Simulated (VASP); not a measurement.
**Sr3Ti4O11: relaxation of the atoms with LDA**

Slab: Sr3Ti4O11, a slab with vacuum.

```
CELL_PARAMETERS angstrom
3.90500 0.00000 0.00000
0.00000 3.90500 0.00000
0.00000 0.00000 23.71500
ATOMIC_POSITIONS crystal
Ti 0.50000 0.50000 0.25300
Ti 0.50000 0.50000 0.41767
Ti 0.50000 0.50000 0.58233
Ti 0.50000 0.50000 0.74700
O 0.50000 0.00000 0.25300
O 0.00000 0.50000 0.25300
O 0.50000 0.50000 0.33534
O 0.50000 0.00000 0.41767
O 0.00000 0.50000 0.41767
O 0.50000 0.50000 0.50000
O 0.50000 0.00000 0.58233
O 0.00000 0.50000 0.58233
O 0.50000 0.50000 0.66466
O 0.50000 0.00000 0.74700
O 0.00000 0.50000 0.74700
Sr 0.00000 0.00000 0.33534
Sr 0.00000 0.00000 0.50000
Sr 0.00000 0.00000 0.66466
```

```yaml
Program: VASP 6.6.1
Task: relaxation of the atoms
Functional: LDA
Potentials_or_basis: VASP PAW LDA potentials, release 64 (Ti_sv, O, Sr_sv)
Cutoff: 450 eV
k_mesh: 6 × 6 × 1
Occupations: fermi-dirac, width 0.05 eV
Spin: no spin polarisation
Further_INCAR_settings: ALGO = Normal; EDIFF = 1e-06; IBRION = 2; EDIFFG = -0.005; NSW = 40
```

| Property | Result |
| --- | --- |
| Energy gained by relaxing | 26.9 meV/atom |
| Ionic steps | 26 |
| Largest force after relaxing | 0.004 eV/Å |
| Band gap on the k mesh | 1.08 eV, indirect (least direct gap 1.78 eV) |

Forces in eV/Å, atoms in the order of the input:
```
Ti   0.000  0.000 -0.004
Ti   0.000  0.000  0.002
Ti   0.000  0.000 -0.002
Ti   0.000  0.000  0.004
O    0.000  0.000 -0.002
O    0.000  0.000 -0.002
O    0.000  0.000 -0.004
O    0.000  0.000  0.001
O    0.000  0.000  0.001
O    0.000  0.000  0.000
O    0.000  0.000 -0.001
O    0.000  0.000 -0.001
O    0.000  0.000  0.004
O    0.000  0.000  0.002
O    0.000  0.000  0.002
Sr   0.000  0.000 -0.001
Sr   0.000  0.000  0.000
Sr   0.000  0.000  0.001
```

Step by step:
```
step  energy change (eV)  largest force (eV/Å)  pressure (GPa)
   1              0.0000                2.3143           -7.20
   2             -0.2041                1.7477           -5.88
   3             -0.2471                0.9370           -6.33
   4             -0.3671                0.4549           -5.92
   5             -0.3833                0.7253           -5.66
   6             -0.4309                0.4457           -5.22
   7             -0.4318                0.2990           -5.28
   8             -0.4486                0.1489           -5.09
   9             -0.4498                0.1844           -5.02
  10             -0.4549                0.1883           -4.92
  11             -0.4604                0.5080           -4.70
  12             -0.4618                0.4876           -4.68
  13             -0.4658                0.4279           -4.66
  14             -0.4723                0.3059           -4.58
  15             -0.4797                0.1259           -4.43
  16             -0.4805                0.2083           -4.36
  17             -0.4817                0.1450           -4.29
  18             -0.4824                0.0946           -4.09
  19             -0.4825                0.0838           -4.14
  20             -0.4828                0.0688           -4.12
  21             -0.4833                0.0580           -4.07
  22             -0.4834                0.0715           -4.06
  23             -0.4835                0.0332           -4.02
  24             -0.4835                0.0251           -4.02
  25             -0.4836                0.0144           -4.02
  26             -0.4836                0.0040           -4.02
```

Final structure:
```xyz
18
Lattice="3.9050 0.0000 0.0000 0.0000 3.9050 0.0000 0.0000 0.0000 23.7150" Properties=species:S:1:pos:R:3 pbc="T T T"
Ti    1.9525    1.9525    6.2062
Ti    1.9525    1.9525    9.9574
Ti    1.9525    1.9525   13.7576
Ti    1.9525    1.9525   17.5088
O     1.9525    0.0000    6.1407
O     0.0000    1.9525    6.1407
O     1.9525    1.9525    8.0169
O     1.9525    0.0000    9.9448
O     0.0000    1.9525    9.9448
O     1.9525    1.9525   11.8575
O     1.9525    0.0000   13.7702
O     0.0000    1.9525   13.7702
O     1.9525    1.9525   15.6981
O     1.9525    0.0000   17.5743
O     3.9050    1.9525   17.5743
Sr    0.0000    0.0000    7.8913
Sr    0.0000    0.0000   11.8575
Sr    0.0000    0.0000   15.8237
```

Levels at points of the mesh, in eV from the valence-band top:
```
           k point  band 68  band 69  band 70  band 71  band 72  band 73  band 74  band 75  band 76  band 77
(0.00, 0.00, 0.00)    -1.19    -0.70    -0.70    -0.69    -0.69     1.08     1.14     1.14     1.19     1.53
(0.50, 0.00, 0.00)    -1.74    -1.66    -1.56    -1.15    -0.94     1.27     1.90     2.60     3.04     3.05
(0.50, 0.50, 0.00)    -0.87    -0.70    -0.64     0.00     0.00     3.06     3.06     3.33     3.33     3.55
```

Run time: 51 min on 1 thread of Intel(R) Xeon(R) Platinum 8559C (Emerald Rapids), on a shared host, peak memory 0.44 GiB.

Caveat: the cutoff is under 1.25 times the usual one of these potentials, so pressure, stress and relaxed cells hold a basis-set (Pulay) error.
